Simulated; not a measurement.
All numbers below come from DFT PBE, scalar-relativistic, plane waves, PAW. All cells share a 420 eV cutoff and Γ-centred k meshes spaced at most about 0.3 Å⁻¹ (about 0.25 or finer for metals, 2π included). No spin polarisation.

These are static total energies at zero pressure.

Two forms of La5N were relaxed alike.

A.

```yaml
crystal:
  lattice:
    - [-1.90453, 1.90453, 12.90223]
    - [1.90453, -1.90453, 12.90223]
    - [1.90453, 1.90453, -12.90223]
  atoms:
    - { symbol: La, position: [0.59279, 0.59279, 0.00000] }
    - { symbol: La, position: [0.40720, 0.40720, 0.00000] }
    - { symbol: La, position: [0.00000, 0.00000, 0.00000] }
    - { symbol: La, position: [0.20209, 0.20209, 0.00000] }
    - { symbol: La, position: [0.79791, 0.79791, 0.00000] }
    - { symbol: N, position: [0.50000, 0.50000, 0.00000] }
```

B.

```yaml
crystal:
  lattice:
    - [1.85246, 1.06952, 15.97883]
    - [-1.85246, 1.06952, 15.97883]
    - [0.00000, -2.13903, 15.97883]
  atoms:
    - { symbol: La, position: [0.89542, 0.89542, 0.89542] }
    - { symbol: La, position: [0.50000, 0.50000, 0.50000] }
    - { symbol: La, position: [0.30384, 0.30384, 0.30384] }
    - { symbol: La, position: [0.69617, 0.69617, 0.69617] }
    - { symbol: La, position: [0.10458, 0.10458, 0.10458] }
    - { symbol: N, position: [0.00000, 0.00000, 0.00000] }
```

Question: Which would you expect to be lower, and how large is the difference?

Answer: They are level within the accuracy (4 meV/atom apart, with B the lower in these runs). A has space group I4/mmm (No. 139), 31.2 Å³/atom and no gap on its mesh; B has space group R-3m (No. 166), 31.7 Å³/atom and no gap. Counting La atoms around N (those within 1.25 times the shortest such distance or 1.15 times the sum of covalent radii, 1.27 where that leaves under three; a plus sign parts nearer from farther groups), A has N 2+4 and B has N 6. Both come from invented guesses. The lowest form computed isn't among them: it has space group P-3m1 (No. 164), 31.3 Å³/atom and lies 16 meV/atom below the best shown.

The k mesh leaves some 4 meV/atom of noise in the energy of each metallic cell. Cells relaxed within their symmetry can be saddle points. Some structure types and database cells were kept out of the candidates from the start, so a known form may be missing.
